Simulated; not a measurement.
**Two states of NiF$_{2}$**

```
CELL_PARAMETERS angstrom
4.77374 0.00000 0.00000
0.00000 4.77374 0.00000
0.00000 0.00000 3.13803
ATOMIC_POSITIONS crystal
Ni 0.00000 0.00000 0.00000
Ni 0.50000 0.50000 0.50000
F 0.30400 0.30400 0.00000
F 0.69600 0.69600 0.00000
F 0.80400 0.19600 0.50000
F 0.19600 0.80400 0.50000
```

Level: r2SCAN; 500 eV; 5×5×8 Γ-centred mesh; fermi-dirac occupations (width 0.1 eV); the program, fixed geometry.

State A: Ni1 up, Ni2 down (collinear spin). State B: Ni1 up, Ni2 up (collinear spin).

Compare the two self-consistent states.

State A is lower by 8.7 meV an atom at zero smearing.

```
state  free energy (meV/atom)  largest moment in a small sphere (μB)  net moment (μB/cell)  gap on mesh (eV)  pressure (GPa)  largest force (eV/Å)
    A                     0.0                                   1.73                  0.00              3.02            -8.4                  0.06
    B                     8.7                                   1.75                  4.00              2.51            -8.1                  0.09
```

Origin: a known structure type with other elements, at an estimated volume, so it need not be a known compound. Caveats: gaps of Fe, Co and Ni magnets come out low on these datasets; an odd or shifted mesh can miss the band edges, so this level's true gap may be smaller.

Cost: of two timed runs behind this (inputs of 6 atoms), the shorter took 66 s of wall time and the longer 98 s, on one thread (processor not recorded). The program was a development build.
